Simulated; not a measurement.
## Is this ZrTiN structure stable?

The cell was found from a structure generator's guess, not taken from experiment.

Method: DFT PBE, scalar-relativistic, plane waves, PAW. The final run on the 6-atom cell used 420 eV, a Γ-centred 12×12×6 mesh, 0.10 eV smearing and no spin polarisation.

Space group P4/nmm:1 (No. 129). a = 3.252 Å, b = 3.252 Å, c = 8.053 Å, α = 90.00°, β = 90.00°, γ = 90.00°
```
atom  site  symmetry       x       y       z
  Zr    2c       4mm  0.0000  0.5000  0.6356
  Ti    2c       4mm  0.0000  0.5000  0.0983
   N    2c       4mm  0.0000  0.5000  0.3540
```

The zero of energy is the elements' standard structures at the same level (N₂ as a molecule); no fitted shifts are applied.

Task: These tests were run: energy against the elements; random kick, then relaxation without symmetry; phonons on a 2×2×1 q mesh. What do they show?

Result:

```csv
test,result
energy against the elements,−1.21 eV/atom
"random kick, then relaxation without symmetry",returns
phonons on a 2×2×1 q mesh,no imaginary mode on the mesh
```

It fails none of these tests. Whether a mixture of other phases lies lower isn't tested here.

The kick test ran on a coarse mesh. The run for the phonons used a 12×12×6 k mesh and Fermi–Dirac smearing of 0.15 eV.

Wall-clock times, where recorded: PBE single point (3 runs, 6 atoms), 2.1 to 5.2 s each; PBE cell relaxation (6 atoms), 15 s; PBE phonon run, 6.2 min. They ran on 4 threads of Intel Xeon Platinum 8259CL (Skylake/Cascade Lake). This isn't a like-for-like benchmark. The hosts were shared with other jobs. The program was a development build.
